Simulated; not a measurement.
input.yaml

```yaml
crystal:
  lattice:
    - [0.0, 2.8381931561, 2.8381931561]
    - [2.8381931561, 0.0, 2.8381931561]
    - [2.8381931561, 2.8381931561, 0.0]
  atoms:
    - { symbol: Si, position: [0.5, 0.5, 0.5] }
    - { symbol: Si, position: [0.75, 0.75, 0.75] }
hamiltonian:
  xc: blyp
  pseudopotentials:
    kind: paw
    paw:
      Si: "pseudopotentials/Si.paw"
basis:
  ecutwfc: 420
  fft_grid_basis: typed
kpoints:
  mp_grid: { grid: [9, 9, 9], shift: [0, 0, 0] }
magnetization:
  spin_polarized: false
scf:
  occupations: { method: fermi_dirac, width: 0.05 }
output:
  stress: true
```

and its output:

```
Engine: dft, x86_64-unknown-linux-gnu
Pseudopotentials: kind: paw
Pseudopotential: Si, paw, valence charge 4, recommended cutoff 420 eV (normal) 
Functional definition: BLYP
  parameter beta = 0.0042
  parameter a = 0.04918
  parameter b = 0.132
  parameter c = 0.2533
  parameter d = 0.349
  exchange = b88_x(beta = beta)
  correlation = lyp_c(a = a, b = b, c = c, d = d)
Crystal: 2 atoms, lattice volume = 45.725 Å³
Basis set: ecut = 420 eV, 893 PW (Γ), exchange–correlation on 54×54×54 points (8 copies of the dense FFT grid, shifted against one another)
Bands: 8, of which v1, the nominal top of the filled ones, is band 4 counted from 1 (3 counted from 0)
Symmetry: 48 space group operations
Space group: Fd-3m (ITA 227), of the structure as read, at distance tolerance 3.6e-5 Å
k-points: 35 of 729
Non-local potential: Si, projectors of the file, l = 0: 2, l = 1: 2, l = 2: 2
PAW form: soft (Blöchl's): semilocal exchange-correlation on the pseudo side does not see the compensation charge
PAW frozen core: Si, regenerated for the run's functional, and the local potential with it (the file was generated under x = pbe(κ = 0.804, μ = 0.2195149727645171), c = pbe(β = 0.06672455060314922))
PAW one-centre angular grid: Si, 110 points (default); XC on 64 Gauss nodes
Initial density: superposition of atomic densities (neutral atoms: chi_scale 0, normalization atom), corrected by the library's trained network
Initial wavefunctions: pseudopotential atomic-orbital guess
Functional: x = b88, c = lyp
SCF iter   1: F=—  HF=-1278.885305 eV  |F-HF|=—  |Δ(HF+E_count)|=         —  Δρ=5.01e-3  dr2=1.67e-2  ethr=1.77e-3  ⟨swp⟩=5.9  Hψ=2470  notcnv=0
SCF iter   2: F=—  HF=-1278.878954 eV  |F-HF|=—  |Δ(HF+E_count)|=   6.35e-3  Δρ=1.81e-3  dr2=1.83e-3  ethr=2.09e-4  ⟨swp⟩=2.1  Hψ=713  notcnv=0
SCF iter   3: F=—  HF=-1278.878287 eV  |F-HF|=—  |Δ(HF+E_count)|=   6.67e-4  Δρ=2.17e-4  dr2=1.42e-5  ethr=2.29e-5  ⟨swp⟩=2.5  Hψ=429  notcnv=0
SCF iter   4: F=—  HF=-1278.878297 eV  |F-HF|=—  |Δ(HF+E_count)|=   1.01e-5  Δρ=2.63e-5  dr2=2.14e-7  ethr=1.77e-7  ⟨swp⟩=2.0  Hψ=420  notcnv=0
iter 5 did not close the SCF: its close was put off for the readings that it lacked (scf_convergence_deferred on its scf_iter line)
SCF iter   5: F=-1278.878297 eV  HF=-1278.878297 eV  |F-HF|=5.74e-9  |Δ(HF+E_count)|=   3.43e-8  Δρ=6.36e-6  dr2=8.40e-9  ethr=2.68e-9  ⟨swp⟩=1.0  Hψ=280  notcnv=0
SCF iter   6: F=-1278.878297 eV  HF=-1278.878297 eV  |F-HF|=1.68e-11  |Δ(HF+E_count)|=   6.50e-9  Δρ=2.25e-7  dr2=1.18e-11  ethr=1.05e-10  ⟨swp⟩=1.7  Hψ=887  notcnv=0
SCF 1 converged in 6 iterations: F = -1278.878297 eV  dr2 = 1.18e-11
SCF converged after 6 iterations
Free energy (F): -1278.878297 eV
Harris-Foulkes:  -1278.878297 eV  (|F-HF|=1.68e-11)
Internal energy: -1278.878296 eV  (E = F + TS)
E sigma→0 (E₀):  -1278.878297 eV
Entropy (-TS):   -0.000001 eV (-0.000 meV/atom)
Fermi energy:    5.776911 eV
--- Per-component energies (eV) ---
  E_band       = 5.168005
  E_kinetic    = 77.879862
  E_local      = -66.495841  (includes V_loc(G=0)·N_el)
  E_nonlocal   = 52.803307
  E_hartree    = 17.450295
  E_xc         = -106.972796
  E_vxc        = -88.554607  (∫ρ·V_xc dr)
  E_paw        = -1034.931571  (= ΣΔE_a)
  E_vpaw       = -5.365303  (= ΣTr[D̂ρ^β])
  E_aug_tail   = 0.000013  (compensation charges beyond the density's cutoff)
  E_ewald      = -218.640460
  E_core_change = 0.028896  (= ΣΔE_core)
  E_smearing   = -0.000001  (= −TS)
  E_closure    = 0.000000  (closes the sum)
  Σ components = -1278.878297   (vs F -1278.878297, Δ=0.00e0)
--- Stress (GPa, compression-positive) ---
       -5.044363      -0.000000       0.000000
       -0.000000      -5.044363       0.000000
       -0.000000       0.000000      -5.044363
  P = ⅓ Tr σ = -5.0444 GPa (-50.444 kbar)
```

Time and hardware: a run of the BLYP equation of state behind this (2 atoms in its input) took 0.29 s of wall time on 4 threads (processor not recorded). The program was a development build.
